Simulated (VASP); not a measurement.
# MgF2 in VASP 6.6.1, single-point calculation

INCAR

```
NBANDS = 15
LCHARG = .FALSE.
ENCUT = 450
NELM = 88
EDIFF = 1E-7
GGA = CA
IBRION = -1
SIGMA = 0.01
LREAL = .FALSE.
PREC = Single
ISIF = 2
ISMEAR = 0
NSW = 0
LASPH = .TRUE.
LWAVE = .FALSE.
```

KPOINTS

```
KPOINTS created by Atomic Simulation Environment
0
Gamma
2 2 2
0 0 0
```

POSCAR

```
Mg F
 1.0000000000000000
    -0.0000000000000000    2.4613375093238576    2.4613375093238576
     2.4613375093238576    0.0000000000000000    2.4613375093238576
     2.4613375093238576    2.4613375093238576    0.0000000000000000
 Mg  F
   1   2
Cartesian
 -0.0000000000000000  0.0000000000000000  0.0000000000000000
  1.2306687546619288  1.2306687546619288  1.2306687546619288
  3.6920062639857858  3.6920062639857858  3.6920062639857858
```

The recommended LDA PAW datasets give the neutral cell 16 valence electrons.

Command

```
mpirun -np 1 vasp_std
```

OSZICAR

```
N       E                     dE             d eps       ncg     rms          rms(c)
DAV:   1     0.344244231139E+02    0.34424E+02   -0.89843E+03   106   0.888E+02
DAV:   2    -0.174726247539E+02   -0.51897E+02   -0.50855E+02   111   0.192E+02
DAV:   3    -0.184359299701E+02   -0.96331E+00   -0.96280E+00    90   0.232E+01
DAV:   4    -0.184389537417E+02   -0.30238E-02   -0.30237E-02   132   0.147E+00
DAV:   5    -0.184389655068E+02   -0.11765E-04   -0.11765E-04    90   0.868E-02    0.661E+00
DAV:   6    -0.171637282211E+02    0.12752E+01   -0.27812E+00    97   0.156E+01    0.202E+00
DAV:   7    -0.171194827533E+02    0.44245E-01   -0.31907E-02   104   0.154E+00    0.125E+00
DAV:   8    -0.170981906251E+02    0.21292E-01   -0.20123E-02    90   0.159E+00    0.145E-01
DAV:   9    -0.170982048591E+02   -0.14234E-04   -0.13785E-03   111   0.343E-01    0.776E-02
DAV:  10    -0.170981577527E+02    0.47106E-04   -0.24528E-04    90   0.157E-01    0.485E-03
DAV:  11    -0.170981581066E+02   -0.35393E-06   -0.43134E-06   118   0.193E-02    0.428E-03
DAV:  12    -0.170981578232E+02    0.28342E-06   -0.46955E-07    90   0.642E-03    0.102E-03
DAV:  13    -0.170981577980E+02    0.25150E-07   -0.11075E-07    66   0.326E-03
   1 F= -.17098158E+02 E0= -.17098158E+02  d E =-.164298E-46
```

Standard output (part)

```
POSCAR found type information on POSCAR MgF
 POSCAR found :  2 types and       3 ions
 LDA part: xc-table for (Slater(with rela. corr.)+CA(PZ))
 , standard interpolation
 POSCAR, INCAR and KPOINTS ok, starting setup
 WAVECAR not read
 entering main loop
```

From OUTCAR

```
k-points           NKPTS =      3   k-points in BZ     NKDIM =      3   number of bands    NBANDS=     15

   NELECT =      16.0000    total number of electrons

   dimension x,y,z NGX =    24 NGY =   24 NGZ =   24
   dimension x,y,z NGXF=    24 NGYF=   24 NGZF=   24

  energy-cutoff  :      450.00
  volume of cell :       29.82
      direct lattice vectors                 reciprocal lattice vectors
     0.000000000  2.461337509  2.461337509    -0.203141584  0.203141584  0.203141584
     2.461337509  0.000000000  2.461337509     0.203141584 -0.203141584  0.203141584
     2.461337509  2.461337509  0.000000000     0.203141584  0.203141584 -0.203141584

 k-points in reciprocal lattice and weights: KPOINTS created by Atomic Simulation Env
   0.00000000  0.00000000  0.00000000       0.125
   0.50000000  0.00000000  0.00000000       0.500
   0.50000000  0.50000000  0.00000000       0.375

 E-fermi :  -0.0313

 k-point     1 :       0.0000    0.0000    0.0000
  band No.  band energies     occupation
      1     -21.2544      2.00000
      2     -19.1635      2.00000
      3      -2.9340      2.00000
      4      -2.9338      2.00000
      5      -2.9338      2.00000
      6      -0.8302      2.00000
      7      -0.8299      2.00000
      8      -0.8299      2.00000
      9       5.9901      0.00000
     10      14.3854      0.00000
     11      14.3854      0.00000
     12      14.3854      0.00000
     13      17.9392      0.00000
     14      17.9392      0.00000
     15      21.0334      0.00000

 k-point     2 :       0.5000    0.0000    0.0000
  band No.  band energies     occupation
      1     -20.1860      2.00000
      2     -20.1480      2.00000
      3      -2.8298      2.00000
      4      -2.6888      2.00000
      5      -2.1329      2.00000
      6      -2.1327      2.00000
      7      -2.0834      2.00000
      8      -2.0832      2.00000
      9      10.7641      0.00000
     10      11.2552      0.00000
     11      17.1540      0.00000
     12      17.1540      0.00000
     13      17.5669      0.00000
     14      17.5669      0.00000
     15      21.6469      0.00000

 k-point     3 :       0.5000    0.5000    0.0000
  band No.  band energies     occupation
      1     -20.4099      2.00000
      2     -19.7742      2.00000
      3      -4.9567      2.00000
      4      -3.6794      2.00000
      5      -3.6792      2.00000
      6      -0.5019      2.00000
      7      -0.5017      2.00000
      8      -0.1320      2.00000
      9      10.7935      0.00000
     10      12.0354      0.00000
     11      12.7428      0.00000
     12      17.2714      0.00000
     13      17.2715      0.00000
     14      19.2229      0.00000
     15      23.7497      0.00000

  Total       -2.0846376     -2.0846376     -2.0846376     -0.0000000      0.0000000      0.0000000
  in kB     -111.9947419   -111.9947419   -111.9947419     -0.0000000      0.0000000      0.0000000
  external PRESSURE =    -111.9947419 kB  Pullay stress =       0.0000000 kB

 POSITION                                       TOTAL-FORCE (eV/Angst)
 -----------------------------------------------------------------------------------
      0.00000      0.00000      0.00000        -0.000000      0.000000     -0.000000
      1.23067      1.23067      1.23067        -0.000000     -0.000000     -0.000000
      3.69201      3.69201      3.69201         0.000000      0.000000      0.000000
 -----------------------------------------------------------------------------------
    total drift:                               -0.000000     -0.000000      0.000000

  FREE ENERGIE OF THE ION-ELECTRON SYSTEM (eV)
  ---------------------------------------------------
  free  energy   TOTEN  =       -17.0981577980 eV

  energy  without entropy=      -17.0981577980  energy(sigma->0) =      -17.09815780
```

It converged. Results: gap between bands v and c on the k mesh 6.12 eV; least direct gap on the k mesh 6.82 eV; pressure -11.2 GPa. Band v is the last that the valence electrons fill when counted band by band, and c is the next.

These settings aren't sound, so the numbers aren't properties of the crystal.

On sound settings LDA gives a gap of 6.14 eV on its mesh and a pressure of -7.7 GPa for the intended cell.

The run took about 1.9 s on one core of a shared host (Intel Xeon Platinum 8488C) and held 0.1 GiB at most.
